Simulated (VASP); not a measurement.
# LiF: G0W0 on LDA

LiF, Pm-3m (no. 221), 2 atoms in the cell. LDA, GW; PAW potentials F_GW, Li_GW (LDA set).

GW scheme: G0W0; Iterations: 1; Orbital cutoff (eV): 800; Response cutoff (eV): 400; Empty bands, in units of the plane waves under the response cutoff: 2; Frequency points: 96.

## Input

INCAR.step1:
```
  PREC = Accurate
  ENCUT = 800
  ISMEAR = 0
  SIGMA = 0.05
  LASPH = T
  LREAL = F
  GGA = CA
  ALGO = Normal
  EDIFF = 1E-8
  NELM = 150
  LWAVE = T
  LCHARG = F
  KPAR = 4
```

INCAR.step2, as INCAR.step1 but for:
```
- ALGO = Normal
- NELM = 150
+ ALGO = Exact
+ NELM = 1
+ ISTART = 1
+ NBANDS = 612
+ LOPTICS = T
```

INCAR.step3:
```
  PREC = Accurate
  ENCUT = 800
  ISMEAR = 0
  SIGMA = 0.05
  LASPH = T
  LREAL = F
  GGA = CA
  ALGO = EVGW0
  NBANDS = 612
  NBANDSGW = 8
  ENCUTGW = 400
  NOMEGA = 96
  PRECFOCK = Normal
  ISTART = 1
  LWAVE = F
  LCHARG = F
  NELMGW = 1
  KPAR = 4
```

KPOINTS:
```
Automatic mesh
0
Gamma
  6 6 6
  0 0 0
```

POSCAR:
```
LiF
1.0
    2.5595330000      0.0000000000      0.0000000000
    0.0000000000      2.5595330000      0.0000000000
    0.0000000000      0.0000000000      2.5595330000
F Li
1 1
Direct
    0.5000000000      0.5000000000      0.5000000000
    0.0000000000      0.0000000000      0.0000000000
```

Commands (each step's output is kept before the next begins):
```
cat potpaw_LDA.64/F_GW/POTCAR potpaw_LDA.64/Li_GW/POTCAR > POTCAR
cp INCAR.step1 INCAR
mpirun -np 4 vasp_std > vasp.out
cp INCAR.step2 INCAR
mpirun -np 4 vasp_std > vasp.out
cp INCAR.step3 INCAR
mpirun -np 4 vasp_std > vasp.out
```

## Result

- Quasiparticle gap on the mesh (eV): 11.68
- Gap of the starting point on the mesh (eV): 7.29
- Quasiparticle gap at the zone centre (eV): 12.43
- Starting gap at the zone centre (eV): 7.97
- Correction of the gap between the band edges on the mesh (eV): 4.39
- Shift of the valence top (eV): -2.53
- Shift of the conduction bottom (eV): 1.87
- Z of the valence top at the zone centre: 0.79

Levels near the gap:

| k point | band | start (eV) | quasiparticle (eV) |
|---|---|---|---|
| 0 0 0 | 1 | -21.03 | -25.77 |
| 0 0 0 | 2 | -1.27 | -3.86 |
| 0 0 0 | 3 | -1.27 | -3.86 |
| 0 0 0 | 4 | -1.27 | -3.86 |
| 0 0 0 | 5 | 6.70 | 8.57 |
| 0 0 0 | 6 | 17.84 | 19.85 |
| 0 0 0 | 7 | 17.84 | 19.85 |
| 0 0 0 | 8 | 19.94 | 22.58 |
| 0.5 0.5 0 | 1 | -19.97 | -24.89 |
| 0.5 0.5 0 | 2 | -3.91 | -6.66 |
| 0.5 0.5 0 | 3 | -3.91 | -6.66 |
| 0.5 0.5 0 | 4 | -0.59 | -3.11 |
| 0.5 0.5 0 | 5 | 12.41 | 14.42 |
| 0.5 0.5 0 | 6 | 12.70 | 15.34 |
| 0.5 0.5 0 | 7 | 12.70 | 15.34 |
| 0.5 0.5 0 | 8 | 18.48 | 20.62 |

Limits: this is another structure than the stable one of the compound.

VASP 6.6.1 took 1227 s on 4 cores (Intel Xeon 6975P-C (Granite Rapids)), a shared host.
